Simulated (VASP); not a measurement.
**VASP 6.6.1 run: Mg2Sn**

INCAR

```
NELM = 120
LCHARG = .FALSE.
LREAL = .FALSE.
NBANDS = 11
LWAVE = .FALSE.
LASPH = .TRUE.
ISMEAR = -5
SIGMA = 0.2
IBRION = -1
ENCUT = 400
PREC = Accurate
NSW = 0
EDIFF = 1E-7
GGA = PE
ISIF = 2
```

KPOINTS

```
KPOINTS created by Atomic Simulation Environment
0
Gamma
6 6 6
0 0 0
```

POSCAR

```
Sn Mg
 1.0000000000000000
     0.1006092539000000    3.3791464775000000    3.3791464775000000
     3.3791464775000000    0.1006092539000000    3.3791464775000000
     3.3791464775000000    3.3791464775000000    0.1006092539000000
 Sn  Mg
   1   2
Cartesian
  0.0000000000000000  0.0000000000000000 -0.0000000000000000
  1.6998953510148631  1.6998953510148631  1.6998953510148629
  5.1590068578851360  5.1590068578851360  5.1590068578851369
```

The recommended PBE PAW datasets give the neutral cell 18 valence electrons.

Command

```
mpirun -np 1 vasp_std
```

Q: How does this run end, and what does it give?

A: It converged. Results: gap between bands v and c on the k mesh -0.33 eV (bands overlap: a metal); least direct gap on the k mesh 1.27 eV; pressure 3.2 GPa. Band v is the last that the valence electrons fill when counted band by band, and c is the next.

OSZICAR

```
N       E                     dE             d eps       ncg     rms          rms(c)
DAV:   1     0.773417314119E+02    0.77342E+02   -0.78037E+03   707   0.145E+03
DAV:   2    -0.155879821202E+01   -0.78901E+02   -0.78225E+02   710   0.294E+02
DAV:   3    -0.748036867701E+01   -0.59216E+01   -0.58513E+01   837   0.853E+01
DAV:   4    -0.762810967385E+01   -0.14774E+00   -0.14764E+00   827   0.148E+01
DAV:   5    -0.763287614987E+01   -0.47665E-02   -0.47662E-02   893   0.253E+00    0.338E+00
DAV:   6    -0.739670938659E+01    0.23617E+00   -0.30206E-01   788   0.271E+00    0.195E+00
DAV:   7    -0.733477823162E+01    0.61931E-01   -0.24972E-01   761   0.380E+00    0.462E-01
DAV:   8    -0.733536393982E+01   -0.58571E-03   -0.13879E-02   809   0.184E+00    0.157E-01
DAV:   9    -0.733567327667E+01   -0.30934E-03   -0.99977E-04   812   0.478E-01    0.237E-02
DAV:  10    -0.733554189821E+01    0.13138E-03   -0.80860E-05   779   0.641E-02    0.989E-03
DAV:  11    -0.733554026356E+01    0.16347E-05   -0.20336E-05   781   0.458E-02    0.462E-03
DAV:  12    -0.733554504638E+01   -0.47828E-05   -0.54240E-07   869   0.118E-02    0.267E-03
DAV:  13    -0.733554454267E+01    0.50371E-06   -0.23093E-07   735   0.612E-03    0.235E-04
DAV:  14    -0.733554395235E+01    0.59032E-06   -0.61075E-09   439   0.781E-04    0.180E-04
DAV:  15    -0.733554402609E+01   -0.73736E-07   -0.11877E-09   427   0.427E-04
   1 F= -.73355440E+01 E0= -.73355440E+01  d E =0.000000E+00
```

On sound settings PBE gives a gap of -0.32 eV on its mesh and a pressure of 3.2 GPa for the intended cell.

The VASP run behind this (3 atoms in its input) took 15 s (wall time) on one MPI rank of Intel Xeon Platinum 8488C. The host was shared, so the time is rough.
